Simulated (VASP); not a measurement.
**From VASP inputs to the unnamed code: Cu₂S (antifluorite)**

INCAR

```
SIGMA = 0.02
IBRION = -1
NSW = 0
LCHARG = .FALSE.
EDIFF = 1E-7
LREAL = .FALSE.
LASPH = .TRUE.
ISIF = 2
ENCUT = 520
NELM = 120
NBANDS = 21
PREC = Accurate
ISMEAR = -1
GGA = PE
LWAVE = .FALSE.
```

KPOINTS

```
KPOINTS created by Atomic Simulation Environment
0
Gamma
8 8 8
0 0 0
```

KPOINTS_OPT

```
special points
6
Reciprocal
0.0000000000 0.0000000000 0.0000000000 1
0.5000000000 0.0000000000 0.5000000000 1
0.5000000000 0.2500000000 0.7500000000 1
0.3750000000 0.3750000000 0.7500000000 1
0.5000000000 0.5000000000 0.5000000000 1
0.6250000000 0.2500000000 0.6250000000 1
```

POSCAR

```
S  Cu
 1.0000000000000000
     0.0000000000000000    2.7645764564161022    2.7645764564161022
     2.7645764564161022    0.0000000000000000    2.7645764564161022
     2.7645764564161022    2.7645764564161022    0.0000000000000000
 S   Cu
   1   2
Cartesian
 -0.0000000000000000  0.0000000000000000  0.0000000000000000
  1.3822882282080509  1.3822882282080509  1.3822882282080509
  4.1468646846241528  4.1468646846241528  4.1468646846241528
```

VASP ran with the recommended PBE PAW datasets (28 valence electrons in the cell).

Q: Translate these files to an unnamed-code input.

A: 

```yaml
crystal:
  lattice:
    - [0.0, 2.7645764564, 2.7645764564]
    - [2.7645764564, 0.0, 2.7645764564]
    - [2.7645764564, 2.7645764564, 0.0]
  atoms:
    - { symbol: S, position: [0.0, 0.0, 0.0] }
    - { symbol: Cu, position: [0.25, 0.25, 0.25] }
    - { symbol: Cu, position: [0.75, 0.75, 0.75] }
kpoints:
  mp_grid: { grid: [8, 8, 8] }
  band_path:
    path:
      - [[0.0, 0.0, 0.0], [0.5, 0.0, 0.5], [0.5, 0.25, 0.75], [0.375, 0.375, 0.75], [0.0, 0.0, 0.0], [0.5, 0.5, 0.5], [0.625, 0.25, 0.625], [0.5, 0.25, 0.75], [0.5, 0.5, 0.5], [0.375, 0.375, 0.75]]
      - [[0.625, 0.25, 0.625], [0.5, 0.0, 0.5]]
    npoints: 10
hamiltonian:
  xc: pbe
scf:
  occupations: { method: fermi_dirac, width: 0.02 }
  n_extra_bands: 4
output:
  forces: true
  stress: true
  eigenvalues: true
```

Other inputs would serve too.

|  | VASP | unnamed code |
| --- | --- | --- |
| gap between bands v and c | 0.00 eV | 0.00 eV |
| least direct gap | 0.00 eV | 0.00 eV |
| pressure | 2.9 GPa | 2.7 GPa |

Datasets and cutoffs are each program's own. VASP's cell holds 28 valence electrons and the unnamed code's 44. The unnamed code's stress includes a Pulay correction; VASP's doesn't. The unnamed code solved a whole band path, VASP its corner points and band edges.

The PBE single point behind this (3 atoms in its input) took 32 s on one MPI rank of Intel Xeon Platinum 8488C. The command was `mpirun -np 1 vasp_std`. The host was shared with other jobs, which can slow a run.
